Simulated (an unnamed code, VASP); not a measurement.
# Fe in VASP and in the unnamed code

```xyz
1
Lattice="1.2930 0.7465 2.1111 -1.2930 0.7465 2.1111 0.0000 -1.4931 2.1111" Properties=species:S:1:pos:R:3 pbc="T T T"
Fe    0.0000    0.0000    0.0000
```

Alike in both runs: functional r2SCAN; k mesh 9 × 9 × 9; occupations gaussian, width 0.1 eV; collinear spin.

The unnamed code relaxed the structure, and its values are those at the end. VASP's run is a single point on that final structure, the one shown.

|  | VASP | unnamed code |
| --- | --- | --- |
| version | VASP 6.6.1 | unnamed code |
| potentials or method | VASP PAW PBE potentials, release 64 (Fe) | scalar-relativistic, plane waves, PAW |
| plane-wave cutoff (eV) | 520 | 500 |
| valence electrons in the cell | 8 | 16 |

```csv
,VASP,unnamed code,unnamed code less VASP
gap on the k mesh at the Fermi level (eV),none,none,-
pressure (GPa),-0.3,0.0,+0.28
net moment per atom (μB),2.86,2.86,0.000
size of the moment on the site where the two differ most (μB),2.92,2.98,+0.063
```

Site moments also hang on the region over which each program counts them. A gap of «none» marks a metal or a gap that the smearing closes. The two sets of potentials don't hold the same shells in valence.

Caveats: the PAW data sets were made with another functional, which shifts forces and pressure a little (VASP).
